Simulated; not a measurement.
# 64-atom supercell of chalcopyrite CuAlS2

What do PBEsol, HSE06 and r²SCAN give for the perfect crystal in this cell, and at what cost?

All numbers are computed with an electronic-structure code (PAW, plane waves).

## (1) Starting point

64 atoms (16 Cu, 16 Al, 32 S); a = 10.509 Å, b = 10.509 Å, c = 10.460 Å, α = 90.00°, β = 90.00°, γ = 90.00°.

Plan of the steps: (2) PBEsol single point at the single k point (¼, ¼, ¼), on 7 threads of Arm Neoverse-V2; (3) HSE06 single point at the single k point (¼, ¼, ¼), on 7 threads of Arm Neoverse-V2; (4) r²SCAN single point at the single k point (¼, ¼, ¼), on 7 threads of Arm Neoverse-V2.

## (2) PBEsol on the given atoms

in.yaml reads:

```yaml
crystal:
  lattice:
    - [10.509416, -0.000016, -0.000020]
    - [-0.000016, 10.509416, -0.000020]
    - [-0.000020, -0.000020, 10.460495]
  atoms:
    - { symbol: Cu, position: [0.000000, 0.000000, 0.000000] }
    - { symbol: Cu, position: [0.000000, 0.500000, 0.000000] }
    - { symbol: Cu, position: [0.500000, 0.000000, 0.000000] }
    - { symbol: Cu, position: [0.500000, 0.500000, 0.000000] }
    - { symbol: Cu, position: [0.000000, 0.250000, 0.250000] }
    - { symbol: Cu, position: [0.000000, 0.750000, 0.250000] }
    - { symbol: Cu, position: [0.500000, 0.250000, 0.250000] }
    - { symbol: Cu, position: [0.500000, 0.750000, 0.250000] }
    - { symbol: Cu, position: [0.250000, 0.000000, 0.750000] }
    - { symbol: Cu, position: [0.250000, 0.500000, 0.750000] }
    - { symbol: Cu, position: [0.750000, 0.000000, 0.750000] }
    - { symbol: Cu, position: [0.750000, 0.500000, 0.750000] }
    - { symbol: Cu, position: [0.250000, 0.250000, 0.500000] }
    - { symbol: Cu, position: [0.250000, 0.750000, 0.500000] }
    - { symbol: Cu, position: [0.750000, 0.250000, 0.500000] }
    - { symbol: Cu, position: [0.750000, 0.750000, 0.500000] }
    - { symbol: Al, position: [0.000000, 0.000000, 0.500000] }
    - { symbol: Al, position: [0.000000, 0.500000, 0.500000] }
    - { symbol: Al, position: [0.500000, 0.000000, 0.500000] }
    - { symbol: Al, position: [0.500000, 0.500000, 0.500000] }
    - { symbol: Al, position: [0.250000, 0.000000, 0.250000] }
    - { symbol: Al, position: [0.250000, 0.500000, 0.250000] }
    - { symbol: Al, position: [0.750000, 0.000000, 0.250000] }
    - { symbol: Al, position: [0.750000, 0.500000, 0.250000] }
    - { symbol: Al, position: [0.250001, 0.250000, 0.000000] }
    - { symbol: Al, position: [0.250001, 0.750000, 0.000000] }
    - { symbol: Al, position: [0.750001, 0.250000, 0.000000] }
    - { symbol: Al, position: [0.750001, 0.750000, 0.000000] }
    - { symbol: Al, position: [0.000000, 0.250001, 0.750000] }
    - { symbol: Al, position: [0.000000, 0.750001, 0.750000] }
    - { symbol: Al, position: [0.500000, 0.250001, 0.750000] }
    - { symbol: Al, position: [0.500000, 0.750001, 0.750000] }
    - { symbol: S, position: [0.125751, 0.125000, 0.125000] }
    - { symbol: S, position: [0.125751, 0.625000, 0.125000] }
    - { symbol: S, position: [0.625752, 0.125000, 0.125000] }
    - { symbol: S, position: [0.625752, 0.625000, 0.125000] }
    - { symbol: S, position: [0.124249, 0.125000, 0.625000] }
    - { symbol: S, position: [0.124249, 0.625000, 0.625000] }
    - { symbol: S, position: [0.624249, 0.125000, 0.625000] }
    - { symbol: S, position: [0.624249, 0.625000, 0.625000] }
    - { symbol: S, position: [0.374249, 0.375001, 0.125000] }
    - { symbol: S, position: [0.374249, 0.875001, 0.125000] }
    - { symbol: S, position: [0.874249, 0.375001, 0.125000] }
    - { symbol: S, position: [0.874249, 0.875001, 0.125000] }
    - { symbol: S, position: [0.375001, 0.124249, 0.375000] }
    - { symbol: S, position: [0.375001, 0.624249, 0.375000] }
    - { symbol: S, position: [0.875001, 0.124249, 0.375000] }
    - { symbol: S, position: [0.875001, 0.624249, 0.375000] }
    - { symbol: S, position: [0.125000, 0.375752, 0.375000] }
    - { symbol: S, position: [0.125000, 0.875752, 0.375000] }
    - { symbol: S, position: [0.625000, 0.375752, 0.375000] }
    - { symbol: S, position: [0.625000, 0.875752, 0.375000] }
    - { symbol: S, position: [0.125000, 0.374249, 0.875000] }
    - { symbol: S, position: [0.125000, 0.874249, 0.875000] }
    - { symbol: S, position: [0.625000, 0.374249, 0.875000] }
    - { symbol: S, position: [0.625000, 0.874249, 0.875000] }
    - { symbol: S, position: [0.375752, 0.375001, 0.625000] }
    - { symbol: S, position: [0.375752, 0.875001, 0.625000] }
    - { symbol: S, position: [0.875752, 0.375001, 0.625000] }
    - { symbol: S, position: [0.875752, 0.875001, 0.625000] }
    - { symbol: S, position: [0.375001, 0.125751, 0.875000] }
    - { symbol: S, position: [0.375001, 0.625752, 0.875000] }
    - { symbol: S, position: [0.875001, 0.125751, 0.875000] }
    - { symbol: S, position: [0.875001, 0.625752, 0.875000] }
  symmetry: { detect: false }
kpoints:
  mp_grid: { grid: [1, 1, 1], shift: [0.25, 0.25, 0.25] }
hamiltonian:
  xc: pbesol
scf:
  occupations: { method: fermi_dirac, width: 0.01 }
output:
  forces: true
  eigenvalues: true
  stress: true
  populations: true
  eigenstates: { kpoints: [[0.25, 0.25, 0.25]], e_range: [-6.0, 6.0], localisation: true }
```

On the command line:

```bash
> dft run in.yaml --threads 7 --pin off --max-ram 13300MiB --runs-dir r --events-out ev --progress --plain
```

From the report of the run (the log itself wasn't saved):

| item | value |
| --- | --- |
| plane waves | 22639 |
| k points | 1 |
| bands | 336 |
| electrons | 544 |
| SCF iterations | 9 |
| free energy (eV) | -142182.8255 |
| E at zero smearing (eV) | -142182.8255 |
| Fermi energy (eV) | 8.644 |
| largest force (eV/Å) | 0.060 on atom 1 |
| pressure (GPa) | -0.02 |

Run time: 34 s. Hardware: 7 threads of Arm Neoverse-V2, shared host; peak memory 2.9 GiB.

At the single k point (¼, ¼, ¼) the filled levels end at 7.405 eV and the empty ones begin at 9.883 eV, a spacing of 2.48 eV.

The states next to the gap (eigenstates.tsv), from the top filled level:

| level (eV) | spin | filling | atoms sharing it | main element | its share | largest atom |
| --- | --- | --- | --- | --- | --- | --- |
| -0.21 | both | 2.00 | 24.9 | Cu | 0.60 | – |
| -0.16 | both | 2.00 | 37.6 | Cu | 0.60 | – |
| -0.13 | both | 2.00 | 42.4 | Cu | 0.55 | – |
| 0.00 | both | 2.00 | 40.6 | Cu | 0.56 | – |
| 2.48 | both | 0.00 | 59.7 | S | 0.37 | – |
| 2.50 | both | 0.00 | 58.4 | Al | 0.37 | – |
| 2.51 | both | 0.00 | 58.9 | S | 0.37 | – |
| 2.60 | both | 0.00 | 62.4 | S | 0.49 | – |

## (3) HSE06 single point

Changes to in.yaml since step 2:

```diff
@@ -74,3 +74,3 @@
 hamiltonian:
-  xc: pbesol
+  xc: hse06
 scf:
@@ -80,3 +80,2 @@
   eigenvalues: true
-  stress: true
   populations: true
```

On the command line:

```bash
> dft run in.yaml --threads 7 --pin off --max-ram 13300MiB --runs-dir r --events-out ev --progress --plain
```

From the report of the run (the log itself wasn't saved):

| item | value |
| --- | --- |
| plane waves | 22639 |
| k points | 1 |
| bands | 336 |
| electrons | 544 |
| SCF iterations | 21 |
| outer exchange loops | 3 |
| free energy (eV) | -143535.3895 |
| E at zero smearing (eV) | -143535.3895 |
| Fermi energy (eV) | 8.480 |
| largest force (eV/Å) | 0.536 on atom 41 |

Wall time 8.3 min (7 threads of Arm Neoverse-V2, shared host); peak memory 7.3 GiB.

Top filled level 6.610 eV, lowest empty level 10.355 eV: 3.74 eV apart at the single k point (¼, ¼, ¼).

Frontier states and how far they spread:

| level (eV) | spin | filling | atoms sharing it | main element | its share | largest atom |
| --- | --- | --- | --- | --- | --- | --- |
| -0.24 | both | 2.00 | 31.7 | Cu | 0.52 | – |
| -0.24 | both | 2.00 | 31.7 | Cu | 0.52 | – |
| -0.17 | both | 2.00 | 43.9 | Cu | 0.52 | – |
| -0.11 | both | 2.00 | 48.3 | Cu | 0.47 | – |
| 0.00 | both | 2.00 | 46.6 | Cu | 0.49 | – |
| 3.74 | both | 0.00 | 59.4 | S | 0.38 | – |
| 3.76 | both | 0.00 | 57.9 | Al | 0.38 | – |
| 3.76 | both | 0.00 | 58.2 | Al | 0.38 | – |

## (4) r²SCAN on the same atoms

Changes to in.yaml since step 3:

```diff
@@ -74,3 +74,3 @@
 hamiltonian:
-  xc: hse06
+  xc: r2scan
 scf:
```

On the command line:

```bash
> dft run in.yaml --threads 7 --pin off --max-ram 13300MiB --runs-dir r --events-out ev --progress --plain
```

From the report of the run (the log itself wasn't saved):

| item | value |
| --- | --- |
| plane waves | 29319 |
| k points | 1 |
| bands | 336 |
| electrons | 544 |
| SCF iterations | 11 |
| free energy (eV) | -143794.4351 |
| E at zero smearing (eV) | -143794.4351 |
| Fermi energy (eV) | 8.842 |
| largest force (eV/Å) | 0.311 on atom 45 |

Run time: 55 s. Hardware: 7 threads of Arm Neoverse-V2, shared host; peak memory 4.8 GiB.

Top filled level 7.424 eV, lowest empty level 10.261 eV: 2.84 eV apart at the single k point (¼, ¼, ¼).

The states next to the gap (eigenstates.tsv), from the top filled level:

| level (eV) | spin | filling | atoms sharing it | main element | its share | largest atom |
| --- | --- | --- | --- | --- | --- | --- |
| -0.21 | both | 2.00 | 28.5 | Cu | 0.65 | – |
| -0.21 | both | 2.00 | 28.5 | Cu | 0.65 | – |
| -0.16 | both | 2.00 | 35.1 | Cu | 0.63 | – |
| -0.13 | both | 2.00 | 39.1 | Cu | 0.59 | – |
| 0.00 | both | 2.00 | 37.7 | Cu | 0.60 | – |
| 2.84 | both | 0.00 | 59.9 | S | 0.38 | – |
| 2.86 | both | 0.00 | 58.6 | S | 0.37 | – |
| 2.87 | both | 0.00 | 59.0 | S | 0.38 | – |

## (5) Results

```
 level                     time  top filled to lowest empty (eV)  energy (eV/atom)  pressure (GPa)
PBEsol     34 s (7 CPU threads)                             2.48        -2221.6066           -0.02
 HSE06  8.3 min (7 CPU threads)                             3.74        -2242.7405               -
r²SCAN     55 s (7 CPU threads)                             2.84        -2246.7880               -
```

At the same k points, PBEsol gives a spacing 1.27 eV smaller and r²SCAN gives a spacing 0.91 eV smaller than the 3.74 eV of HSE06. The HSE06 single point took about 14 times as long as the PBEsol one on the same kind of device. With one k point the spacing samples only the states that fold onto it, so it can exceed the gap over the zone.
